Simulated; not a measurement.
**TiSe (zincblende): equation of state**

One table from this session's results is given with a row withheld; the runs are named, their logs left out.

Computed with an electronic-structure code (DFT r²SCAN, scalar-relativistic, plane waves, PAW, unless a step's input says otherwise).

2 further runs of the same task are left out: 2 that didn't finish. Runs told in other sessions of the task aren't counted.

## The structure to begin with

Symmetry: F-43m, No. 216, cubic system. Conventional cell: a = 5.905 Å, b = 5.905 Å, c = 5.905 Å, α = 90.00°, β = 90.00°, γ = 90.00°. Around Ti (site symmetry -43m) lie 4 Se at 2.56 Å. Se (site symmetry -43m) is surrounded by 4 Ti at 2.56 Å.

Structure file:

```cif
data_structure
_symmetry_space_group_name_H-M 'P 1'
_symmetry_Int_Tables_number 1
_cell_length_a 4.1755
_cell_length_b 4.1755
_cell_length_c 4.1755
_cell_angle_alpha 60.000
_cell_angle_beta 60.000
_cell_angle_gamma 60.000
_cell_volume 51.48
loop_
_atom_site_label
_atom_site_type_symbol
_atom_site_fract_x
_atom_site_fract_y
_atom_site_fract_z
_atom_site_occupancy
Ti1 Ti 0.00000 0.00000 0.00000 1
Se1 Se 0.25000 0.25000 0.25000 1
```

An earlier run at r²SCAN left this cell at 25.739 Å³/atom and 0.06 GPa (10×10×10 mesh).

Volume factors to run: 0.980, 1.020, 0.960, 1.040, 1.070.

The first run:

File input.yaml:

```yaml
crystal:
  lattice:
    - [0.0, 2.9327401106, 2.9327401106]
    - [2.9327401106, 0.0, 2.9327401106]
    - [2.9327401106, 2.9327401106, 0.0]
  atoms:
    - { symbol: Ti, position: [0.0, 0.0, 0.0], spin: 1.65 }
    - { symbol: Se, position: [0.25, 0.25, 0.25] }
basis:
  ecutwfc: 500
  ecutrho_ratio: 4
kpoints:
  mp_grid: { grid: [10, 10, 10] }
hamiltonian:
  xc: r2scan
scf:
  occupations: { method: gaussian, width: 0.05 }
output:
  forces: true
  stress: true
  eigenvalues: true
  populations: true
magnetization:
  spin_polarized: true
```

Started as:

```
> dft run input.yaml --threads 2 --pin off --max-ram 2662MiB --backend cpu --events-out ev --progress --plain --runs-dir out
```

Steps of the session up to this table: Volume × 0.980; At 1.020 of the relaxed volume; Scaling the volume by 0.960; Scaling the volume by 1.040; Scaling the volume by 1.070.

One of the session's tables, all rows but one given; the rest of the session is left out.

It belongs to the step «Energy and pressure against volume». 

| volume (Å³/atom) | energy (meV/atom) | pressure (GPa) | moment of atom 1 (μB) |
| --- | --- | --- | --- |
| 24.710 | 7.56 | 2.43 | 1.47 |
| 25.224 | 1.87 | 1.16 | 1.49 |
| 25.739 | 0.00 | 0.06 | 1.50 |
| 26.254 | ? | ? | ? |
| 26.769 | 5.46 | -1.63 | 1.53 |
| 27.541 | 15.63 | -2.60 | 1.56 |

Estimate the missing values for volume (Å³/atom) = 26.254.

Worked estimate for «energy (meV/atom)». A straight line through the neighbours (25.739, 0.00) and (26.769, 5.46) gives 0.00 + (5.46 − 0.00) × (26.254 − 25.739) / (26.769 − 25.739) = 2.73; a parabola fitted to 4 rows on both sides gives 1.47.

The run gave: energy (meV/atom): 1.38; pressure (GPa): -0.86; moment of atom 1 (μB): 1.52. In «energy (meV/atom)» the line misses by +1.35 and the parabola by +0.09.

Caveats from the session: Warnings in the runs' records: stability check not made.

Timing: 6 of the runs behind this (inputs of 2 atoms) needed 18 to 47 s of wall time each (median 24 s), on 2 threads of Arm Neoverse V2. The hosts were shared, so the times are rough. The program was a development build.
